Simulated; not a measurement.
Mn, dhcp: geometry optimisation

All numbers below come from DFT, LDA (PW92), plane waves (420 eV) with PAW, scalar-relativistic. The PAW files were generated under PBE, with cores re-solved for the functional.

k-point mesh 14×14×4, Fermi-Dirac smearing 0.1 eV, no spin polarisation. Cell and atoms relax.

Starting structure:

```
CELL_PARAMETERS angstrom
2.55179 0.00000 0.00000
-1.27589 2.20991 0.00000
0.00000 0.00000 8.33414
ATOMIC_POSITIONS crystal
Mn 0.00000 0.00000 0.00000
Mn 0.00000 0.00000 0.50000
Mn 0.33333 0.66667 0.25000
Mn 0.66667 0.33333 0.75000
```

Question: What cell does the relaxation end in?

Answer: P6_3/mmc with a = 2.434 Å, c = 7.838 Å (c/a = 3.220); 10.05 Å³ per atom against 11.75 at the start (-14.4 %).

Question: How much energy does the relaxation gain?

Answer: 223.9 meV per atom.

Spin polarisation is off here; a magnetic state may lie lower.

The run behind this (4 atoms in its input) took 39 s on 2 threads of Arm Neoverse N1. The host was shared, so the time is rough. The program was a development build.
